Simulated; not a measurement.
# ThAs (rocksalt): how the settings move a single-point run

How sensitive is a single-point run of ThAs (rocksalt) to its settings? A reference run comes first, then three runs with altered input.

Computed with an electronic-structure code (reference: DFT PBE, scalar-relativistic, plane waves, PAW, unless a step's input says otherwise).

1 further run of the same task is left out (it didn't finish).

### 1 The starting structure

It takes space group Fm-3m (No. 225, cubic). Conventional cell: a = 5.972 Å, b = 5.972 Å, c = 5.972 Å, α = 90.00°, β = 90.00°, γ = 90.00°. Around Th (site symmetry m-3m) lie 6 As at 2.99 Å. As (site symmetry m-3m) is surrounded by 6 Th at 2.99 Å.

Coordinates:

```
CELL_PARAMETERS angstrom
0.00000 2.98600 2.98600
2.98600 0.00000 2.98600
2.98600 2.98600 0.00000
ATOMIC_POSITIONS crystal
Th 0.50000 0.50000 0.50000
As 0.00000 0.00000 0.00000
```

### 2 Baseline

Contents of input.yaml:

```yaml
crystal:
  lattice:
    - [0.0, 2.9860014484, 2.9860014484]
    - [2.9860014484, 0.0, 2.9860014484]
    - [2.9860014484, 2.9860014484, 0.0]
  atoms:
    - { symbol: Th, position: [0.5, 0.5, 0.5] }
    - { symbol: As, position: [0.0, 0.0, 0.0] }
basis:
  ecutwfc: 420
  ecutrho_ratio: 4
kpoints:
  mp_grid: { grid: [8, 8, 8] }
hamiltonian:
  xc: pbe
scf:
  occupations: { method: gaussian, width: 0.05 }
output:
  forces: true
  stress: true
  eigenvalues: true
```

On the command line:

```sh
dft run input.yaml --threads 4 --pin off --max-ram 6144MiB --backend cpu --events-out ev --progress --plain --runs-dir out
```

Excerpt of the output:

```text
[...]
Basis set: ecut = 420 eV, 1037 PW (Γ), exchange–correlation on 60×60×60 points (8 copies of the dense FFT grid, shifted against one another)
[...]
k-points: 29 of 512
[...]
SCF iter   1: F=—  HF=-18092.581878 eV  |F-HF|=—  |Δ(HF+E_count)|=         —  Δρ=1.14e-3  dr2=2.67e-4  ethr=1.77e-3  ⟨swp⟩=4.1  Hψ=2106  notcnv=0
preconditioner: auto → none  [insulator: Δε(μ)=0.089 eV  Ē_g=11.251 eV  σ=0.050 eV  W_gap=0.79  n_scr=14 (ndim 8)  ℏωp=19.7 eV  f_vac=0.000  D(μ)=1.58/eV (n_scr^D=14)  ε∞_Penn≈4.1]
SCF iter   2: F=—  HF=-18092.582169 eV  |F-HF|=—  |Δ(HF+E_count)|=   2.91e-4  Δρ=5.74e-4  dr2=7.21e-5  ethr=9.88e-7  ⟨swp⟩=2.9  Hψ=1235  notcnv=0
[...]
SCF iter   5: F=-18092.582259 eV  HF=-18092.582259 eV  |F-HF|=9.74e-8  |Δ(HF+E_count)|=   1.08e-7  Δρ=1.28e-5  dr2=6.54e-8  ethr=1.82e-9  ⟨swp⟩=3.0  Hψ=907  notcnv=0
SCF iter   6: F=-18092.582259 eV  HF=-18092.582259 eV  |F-HF|=5.37e-9  |Δ(HF+E_count)|=   3.47e-8  Δρ=6.57e-6  dr2=1.37e-8  ethr=2.42e-10  ⟨swp⟩=3.8  Hψ=2140  notcnv=0
[...]
SCF converged after 6 iterations
Free energy (F): -18092.582259 eV
[...]
E sigma→0 (E₀):  -18092.581267 eV
[...]
Fermi energy:    13.904585 eV
[...]
  P = ⅓ Tr σ = 2.0517 GPa (20.517 kbar)
[...]
```

Wall time 0.66 s (4 threads of Arm Neoverse V1, shared host); peak memory 0.36 GiB.

### 3 Changing settings: lower_state_search standard

input.yaml: that of step 2 with these lines changed.

```diff
@@ -17,2 +17,3 @@
   occupations: { method: gaussian, width: 0.05 }
+  lower_state_search: standard
 output:
@@ -20,2 +21,5 @@
   stress: true
-  eigenvalues: true
+  write_density: true
+  write_potential: true
+  elf: true
+  volumetric_format: npy
```

On the command line:

```sh
dft run input.yaml --threads 4 --pin off --max-ram 6144MiB --backend cpu --events-out ev --progress --plain --runs-dir out
```

Log, cut to the lines that bear on the results:

```text
Warning: RAYON_NUM_THREADS=4 ignored (pool sized by the plan → 4); use --threads N
[...]
Pseudopotentials: kind: paw
Pseudopotential: Th, paw, valence charge 12, recommended cutoff 420 eV (normal), Th.paw
Pseudopotential: As, paw, valence charge 15, recommended cutoff 420 eV (normal), As.paw
Functional definition: PBE
[...]
Crystal: 2 atoms, lattice volume = 53.248 Å³
Basis set: ecut = 420 eV, 1037 PW (Γ), exchange–correlation on 60×60×60 points (8 copies of the dense FFT grid, shifted against one another)
Bands: 18, of which v1, the nominal top of the filled ones, is band 14 counted from 1 (13 counted from 0)
Symmetry: 48 space group operations
Space group: Fm-3m (ITA 225), of the structure as read, at distance tolerance 3.8e-5 Å
k-points: 29 of 512
[...]
SCF iter   1: F=—  HF=-18092.581878 eV  |F-HF|=—  |Δ(HF+E_count)|=         —  Δρ=1.14e-3  dr2=2.67e-4  ethr=1.77e-3  ⟨swp⟩=4.1  Hψ=2106  notcnv=0
[...]
SCF iter   6: F=-18092.582259 eV  HF=-18092.582259 eV  |F-HF|=5.38e-9  |Δ(HF+E_count)|=   3.48e-8  Δρ=6.57e-6  dr2=1.37e-8  ethr=2.42e-10  ⟨swp⟩=7.4  Hψ=3429  notcnv=0
[...]
SCF converged after 6 iterations
Free energy (F): -18092.582259 eV
[...]
E sigma→0 (E₀):  -18092.581267 eV
Entropy (-TS):   -0.001984 eV (-0.992 meV/atom)
Fermi energy:    13.904585 eV
[...]
--- Forces (eV/Å), atoms counted from 1 ---
  atom   1  Th     0.00000000    -0.00000000     0.00000000
  atom   2  As    -0.00000000     0.00000000    -0.00000000
[...]
--- Stress (GPa, compression-positive) ---
        2.051701       0.000000       0.000000
       -0.000000       2.051701      -0.000000
        0.000000       0.000000       2.051701
  P = ⅓ Tr σ = 2.0517 GPa (20.517 kbar)
--- Band table (eV; the first three rows and the last of 29) ---
  k-point 0: bands = ["-25.8989", "-21.2453", "-21.2453", "-21.2261", "-21.2261", "-21.2261", "-3.6437", "-3.6437", "-3.6437", "2.2853", "12.3447", "12.3447", "12.3447", "14.0737", "14.0737", "14.0737", "14.9944", "15.2341"]
[...]
```

Wall time 0.86 s (4 threads of Arm Neoverse V1, shared host); peak memory 0.36 GiB.

The changed input (search for lower states) leaves the energy the same to the digits printed.

### 4 Changing settings: xc_grid 1

input.yaml: that of step 2 with these lines changed.

```diff
@@ -11,2 +11,3 @@
   ecutrho_ratio: 4
+  xc_grid: 1
 kpoints:
@@ -20,2 +21,5 @@
   stress: true
-  eigenvalues: true
+  write_density: true
+  write_potential: true
+  elf: true
+  volumetric_format: npy
```

On the command line:

```sh
dft run input.yaml --threads 4 --pin off --max-ram 6144MiB --backend cpu --events-out ev --progress --plain --runs-dir out
```

Log, cut to the lines that bear on the results:

```text
Warning: RAYON_NUM_THREADS=4 ignored (pool sized by the plan → 4); use --threads N
[...]
[... 4 set-up lines as earlier in the session ...]
[...]
Crystal: 2 atoms, lattice volume = 53.248 Å³
Basis set: ecut = 420 eV, 1037 PW (Γ)
Bands: 18, of which v1, the nominal top of the filled ones, is band 14 counted from 1 (13 counted from 0)
[... 2 set-up lines as earlier in the session ...]
k-points: 29 of 512
[...]
SCF iter   1: F=—  HF=-18092.581878 eV  |F-HF|=—  |Δ(HF+E_count)|=         —  Δρ=1.14e-3  dr2=2.67e-4  ethr=1.77e-3  ⟨swp⟩=4.1  Hψ=2106  notcnv=0
[...]
SCF iter   6: F=-18092.582259 eV  HF=-18092.582259 eV  |F-HF|=5.39e-9  |Δ(HF+E_count)|=   3.50e-8  Δρ=6.57e-6  dr2=1.37e-8  ethr=2.42e-10  ⟨swp⟩=7.4  Hψ=3429  notcnv=0
[...]
SCF converged after 6 iterations
Free energy (F): -18092.582259 eV
[...]
E sigma→0 (E₀):  -18092.581267 eV
Entropy (-TS):   -0.001984 eV (-0.992 meV/atom)
Fermi energy:    13.904585 eV
[...]
--- Forces (eV/Å), atoms counted from 1 ---
  atom   1  Th     0.00000000     0.00000000     0.00000000
  atom   2  As    -0.00000000     0.00000000     0.00000000
[...]
--- Stress (GPa, compression-positive) ---
        2.051747      -0.000000       0.000000
        0.000000       2.051747       0.000000
       -0.000000      -0.000000       2.051747
  P = ⅓ Tr σ = 2.0517 GPa (20.517 kbar)
--- Band table (eV; the first three rows and the last of 29) ---
  k-point 0: bands = ["-25.8989", "-21.2453", "-21.2453", "-21.2261", "-21.2261", "-21.2261", "-3.6437", "-3.6437", "-3.6437", "2.2853", "12.3447", "12.3447", "12.3447", "14.0737", "14.0737", "14.0737", "14.9944", "15.2341"]
[...]
```

It took 0.83 s on 4 threads of Arm Neoverse V1, shared host; peak memory 0.36 GiB.

Changing the numerical grids leaves the energy as it was (0.0 meV/atom).

### 5 Variant: chi_scale 0.0

input.yaml: that of step 2 with these lines changed.

```diff
@@ -17,2 +17,3 @@
   occupations: { method: gaussian, width: 0.05 }
+  initial_density: { chi_scale: 0.0 }
 output:
@@ -20,2 +21 @@
   stress: true
-  eigenvalues: true
```

On the command line:

```sh
dft run input.yaml --threads 4 --pin off --max-ram 6144MiB --backend cpu --events-out ev --progress --plain --runs-dir out
```

Log, cut to the lines that bear on the results:

```text
Warning: RAYON_NUM_THREADS=4 ignored (pool sized by the plan → 4); use --threads N
[...]
[... 4 set-up lines as earlier in the session ...]
[...]
Crystal: 2 atoms, lattice volume = 53.248 Å³
Basis set: ecut = 420 eV, 1037 PW (Γ), exchange–correlation on 60×60×60 points (8 copies of the dense FFT grid, shifted against one another)
Bands: 18, of which v1, the nominal top of the filled ones, is band 14 counted from 1 (13 counted from 0)
[... 2 set-up lines as earlier in the session ...]
k-points: 29 of 512
[...]
SCF iter   1: F=—  HF=-18092.913065 eV  |F-HF|=—  |Δ(HF+E_count)|=         —  Δρ=3.34e-2  dr2=1.21e0  ethr=3.10e-3  ⟨swp⟩=4.2  Hψ=2096  notcnv=0
[...]
SCF iter   8: F=-18092.582259 eV  HF=-18092.582259 eV  |F-HF|=6.95e-8  |Δ(HF+E_count)|=   1.91e-6  Δρ=8.55e-6  dr2=7.51e-8  ethr=3.70e-10  ⟨swp⟩=3.5  Hψ=2257  notcnv=0
[...]
SCF converged after 8 iterations
Free energy (F): -18092.582259 eV
[...]
E sigma→0 (E₀):  -18092.581267 eV
Entropy (-TS):   -0.001984 eV (-0.992 meV/atom)
Fermi energy:    13.904695 eV
[...]
--- Forces (eV/Å), atoms counted from 1 ---
  atom   1  Th     0.00000000    -0.00000000     0.00000000
  atom   2  As    -0.00000000     0.00000000     0.00000000
[...]
--- Stress (GPa, compression-positive) ---
        2.052203      -0.000000      -0.000000
       -0.000000       2.052203       0.000000
        0.000000       0.000000       2.052203
  P = ⅓ Tr σ = 2.0522 GPa (20.522 kbar)
```

It took 0.73 s on 4 threads of Arm Neoverse V1, shared host; peak memory 0.34 GiB.

Same state: the changed start leaves the energy within 0.5 meV/atom. Cost: 8 SCF cycles against 6.

### 6 Side by side

| run | ending | energy change | pressure (GPa) | gap (eV) | force (eV/Å) | cycles | time |
| --- | --- | --- | --- | --- | --- | --- | --- |
| reference | converged | 0 | 2.1 | 0.00 | 0.00 | 6 | 0.66 s |
| 1: lower_state_search standard | converged | 0.0 meV/atom | 2.1 | 0.00 | 0.00 | 6 | 0.86 s |
| 2: xc_grid 1 | converged | 0.0 meV/atom | 2.1 | 0.00 | 0.00 | 6 | 0.83 s |
| 3: chi_scale 0.0 | converged | 0.0 meV/atom | 2.1 | 0.00 | 0.00 | 8 | 0.73 s |

Times don't compare one to one where runs were asked for different outputs or read a saved state (see the inputs); cycles may leave out searches for a lower state.

Residual by cycle in the longest SCF loop of each run; runs are numbered as in the table. The quantity is the density residual dr2, in eV.

```
cycle  reference   run 1   run 2   run 3
    1     2.7e-4  2.7e-4  2.7e-4    1.21
    2     7.2e-5  7.2e-5  7.2e-5   0.173
    3     9.4e-6  9.4e-6  9.4e-6  0.0186
    4     4.9e-7  4.9e-7  4.9e-7  6.3e-4
    5     6.5e-8  6.5e-8  6.5e-8  3.6e-5
    6     1.4e-8  1.4e-8  1.4e-8  2.0e-5
    7          -       -       -  5.5e-6
    8          -       -       -  7.5e-8
```

**Reading.** Of the converged runs whose energies compare with the reference's, none moves it noticeably.
